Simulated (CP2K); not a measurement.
## CuO: band structure with WC

The system is CuO.

```
Cu O
1.0
     3.28802    0.00000    0.00000
    -1.64401    2.84751    0.00000
     0.00000    0.00000    5.38502
Cu O
2 2
Direct
  0.66667 0.33333 0.00000
  0.33333 0.66667 0.50000
  0.66667 0.33333 0.62520
  0.33333 0.66667 0.12520
```

Measurements of this composition are mostly on another form, of space group No. 15.

| Property | Result |
| --- | --- |
| Program | CP2K 2026.2 |
| Task | band structure |
| Functional | WC |
| Potentials or basis | POTENTIAL_UZH Cu GTH-PBE-q11, O GTH-PBE-q6; TZVP-MOLOPT-PBE-GTH basis |
| Density cutoff | 11565 eV |
| k mesh | 9 × 9 × 5 |
| Occupations | fermi-dirac, width 0.05 eV |
| Spin | no spin polarisation |
| SCF solver | diagonalisation with k points |
| Quickstep method | GPW |
| EPS_DEFAULT | 1.0E-9 |
| EPS_SCF | 1.0E-6 |
| MAX_SCF | 100 |
| SCF_GUESS | ATOMIC |
| k points reduced by the point group | yes |
| Mesh centred on Gamma | yes |
| CHOLESKY | OFF |
| EPS_EIGVAL | 1.0E-7 |
| MIXING METHOD | BROYDEN_MIXING |
| MIXING ALPHA | 0.4 |
| NBUFFER | 8 |
| NGRIDS | 5 |
| Basis sets | Cu TZVP-MOLOPT-PBE-GTH-q11, O TZVP-MOLOPT-PBE-GTH-q6 |
| Potentials | Cu GTH-PBE-q11 of POTENTIAL_UZH, O GTH-PBE-q6 of POTENTIAL_UZH |
| ADDED_MOS | [20] |
| Points a segment of the path (NPOINTS) | 8 |
| Bands added on the path | 4 |
| MPI ranks | 2 |
| REL_CUTOFF (Ry) | 60 Ry |
| MIXING BETA (1/bohr) | 1.5 1/bohr |
| CUTOFF of the grids | 850 Ry |

* Pressure: -12.8 GPa
* Largest force: 0.083 eV/Å
* Band gap on the k mesh: none (metal or under the smearing width)
* Mulliken charges: Cu +0.88; O -0.88 e

Forces in eV/Å, atoms in the order of the input:
```
Cu   0.000  0.000 -0.083
Cu   0.000  0.000 -0.083
O    0.000  0.000  0.074
O    0.000  0.000  0.074
```

Stress tensor (GPa, compression positive):
```
-13.39   0.00   0.00
  0.00 -13.39   0.00
  0.00   0.00 -11.76
```

Levels at the corners of the path, in eV from the Fermi level:
| point | band 14 | band 15 | band 16 | band 17 | band 18 | band 19 | band 20 | band 21 | band 22 | band 23 |
| --- | --- | --- | --- | --- | --- | --- | --- | --- | --- | --- |
| Γ | 0.03 | 0.03 | 0.65 | 0.68 | 0.78 | 0.78 | 5.39 | 7.53 | 13.26 | 13.26 |
| M | -1.50 | -1.19 | -1.03 | -0.19 | 0.03 | 5.71 | 6.65 | 7.64 | 8.79 | 10.30 |
| K | -1.23 | -1.23 | -0.64 | -0.62 | -0.62 | 7.56 | 7.56 | 7.82 | 7.85 | 10.64 |
| Γ | 0.03 | 0.03 | 0.65 | 0.68 | 0.78 | 0.78 | 5.39 | 7.53 | 13.26 | 13.26 |
| A | -0.64 | 0.40 | 0.40 | 0.40 | 0.40 | 3.14 | 3.14 | 10.03 | 10.03 | 13.52 |
| L | -1.58 | -0.46 | -0.46 | -0.45 | -0.45 | 5.78 | 5.78 | 8.07 | 8.07 | 11.65 |
| H | -1.40 | -1.13 | -1.13 | -0.41 | -0.41 | 7.82 | 7.82 | 8.06 | 8.06 | 8.61 |
| A | -0.64 | 0.40 | 0.40 | 0.40 | 0.40 | 3.14 | 3.14 | 10.03 | 10.03 | 13.52 |
| L | -1.58 | -0.46 | -0.46 | -0.45 | -0.45 | 5.78 | 5.78 | 8.07 | 8.07 | 11.65 |
| M | -1.50 | -1.19 | -1.03 | -0.19 | 0.03 | 5.71 | 6.65 | 7.64 | 8.79 | 10.30 |
| K | -1.23 | -1.23 | -0.64 | -0.62 | -0.62 | 7.56 | 7.56 | 7.82 | 7.85 | 10.64 |
| H | -1.40 | -1.13 | -1.13 | -0.41 | -0.41 | 7.82 | 7.82 | 8.06 | 8.06 | 8.61 |

Run time: 69 s on 2 MPI ranks on Arm Neoverse V2 (shared host).

Caveat: Mulliken charges move with the basis; the potentials were made for another functional, which shifts forces and pressure; the basis of atomic orbitals isn't converged, which shifts pressures, moduli and gaps; the run has no spin polarisation; semilocal functionals often make such compounds metallic where correlation or magnetic order opens a gap, which also shifts bond lengths.
